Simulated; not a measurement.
Relaxed sheet of W$_{2}$C (a trial structure of the M2X type):

```yaml
crystal:
  lattice:
    - [2.85718, 0.00000, 0.00000]
    - [-1.42859, 2.47439, 0.00000]
    - [0.00000, 0.00000, 30.00000]
  periodic: [true, true, false]
  atoms:
    - { symbol: W, position: [0.33333, 0.66667, 0.54434] }
    - { symbol: W, position: [0.66667, 0.33333, 0.45566] }
    - { symbol: C, position: [0.00000, 0.00000, 0.50000] }
```

Method: DFT PBE+D3(BJ), scalar-relativistic, plane waves, PAW. Settings: cutoff 420 eV, Γ-centred mesh 18×18×1 on the computed 3-atom cell, Gaussian smearing of 0.10 eV; no spin polarisation. The sheet is isolated along c (Coulomb cut-off).

Atoms relax at each strain; stress is positive in compression. Unstrained: gap none (metal or semimetal), thickness 2.661 Å.

Q: How does it respond to biaxial strain of -4, -2, +2, +4, +7 %?

A:
```tsv
strain (%)	ΔE (meV/cell)	σxx (N/m)	σyy (N/m)	gap	thickness (Å)
-4	281.0	18.38	18.38	none (metal or semimetal)	2.779
-2	61.2	7.71	7.71	none (metal or semimetal)	2.728
+2	41.8	-3.41	-3.41	none (metal or semimetal)	2.554
+4	105.3	-3.85	-3.85	none (metal or semimetal)	2.419
+7	271.9	-7.74	-7.74	none (metal or semimetal)	2.290
```

Spin-orbit coupling is left out, which matters for the bands of heavy elements.

Wall times with 3 atoms in the input, where recorded: PBE+D3(BJ) relaxation (5 runs), 1.7 to 2.8 min each; PBE+D3(BJ) cell relaxation, 2.3 min. They ran on one thread of Intel Xeon at 2.5 GHz (Skylake/Cascade Lake). Each time covers all that its run computed. The hosts were shared, and the program was a development build.
